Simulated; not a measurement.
All numbers below come from DFT PBE, scalar-relativistic, plane waves, PAW. All cells share a 420 eV cutoff and Γ-centred k meshes spaced at most about 0.3 Å⁻¹ (about 0.25 or finer for metals, 2π included). No spin polarisation.

Each guess is relaxed in cell and atoms at zero pressure, on a coarse mesh first where it starts far from rest and then on a converged one. The steps can't lower the symmetry of the start, but it can rise. Energies are static (0 K, no zero-point motion).

Two unrelaxed guesses for B₄MoRu:

Guess 1.

```xyz
6
Lattice="0.0000 3.2235 3.2235 3.2235 0.0000 3.2235 3.2235 3.2235 0.0000" Properties=species:S:1:pos:R:3 pbc="T T T"
B     2.4180    4.0290    4.0290
B     2.4180    2.4180    2.4180
B     4.0290    2.4180    4.0290
B     4.0290    4.0290    2.4180
Mo    4.8353    4.8353    4.8353
Ru    0.0000    0.0000    0.0000
```

Guess 2.

```xyz
6
Lattice="2.1811 -3.7805 0.0000 2.1811 3.7805 0.0000 0.0000 0.0000 3.5350" Properties=species:S:1:pos:R:3 pbc="T T T"
B     2.1811    2.4945    0.0000
B     2.1811   -2.4945    0.0000
B     1.0905    1.8902    1.7675
B     1.0905   -1.8902    1.7675
Mo    2.1811    0.0000    0.0000
Ru    0.0000    0.0000    1.7675
```

**Question.** Do they relax into the same structure? If not, which is lower?

**Answer.** No. Guess 2 ends lower, by 258 meV/atom. Guess 1: F-43m at 11.2 Å³/atom → F-43m at 8.6 Å³/atom; Guess 2: Cmmm at 9.7 Å³/atom → Cmmm at 9.0 Å³/atom. Counting B atoms around Mo and Ru (those within 1.25 times the shortest such distance or 1.15 times the sum of covalent radii, 1.27 where that leaves under three; a plus sign parts nearer from farther groups), the end of guess 1 has Mo 12, Ru 12 and the end of guess 2 has Mo 2+8, Ru 8. The end of guess 1 holds B–B units of three or more atoms (shortest 1.97 Å); the end of guess 2 holds B–B nets (shortest 1.92 Å). End of guess 1. Conventional cell: a = 5.920 Å. Around B lie 3 B at 1.97 Å, 3 B at 2.22 Å, 3 Ru at 2.44 Å and 3 Mo at 2.47 Å; around Mo lie 12 B at 2.47 Å and 4 Ru at 2.56 Å; around Ru lie 12 B at 2.44 Å and 4 Mo at 2.56 Å. End of guess 2. Conventional cell: a = 4.859 Å, b = 7.616 Å, c = 2.911 Å. Around B on a site of symmetry m2m lie 4 B at 1.92 Å, 2 Ru at 2.17 Å, 1 Mo at 2.20 Å and 2 B at 2.50 Å; around Mo lie 2 B at 2.20 Å, 8 B at 2.69 Å and 4 Ru at 2.83 Å; around Ru lie 8 B at 2.17–2.26 Å and 4 Mo at 2.83 Å; 1 more site not described.

Ends held by symmetry can be saddle points. Neither end is the lowest form computed: that has space group P6/mmm (No. 191) and lies 0.37 eV/atom below the better end. Even the lowest of the cells shown lies +0.28 eV/atom against the elements. Some structure types and database cells were kept out of the candidates from the start, so a known form may be missing.
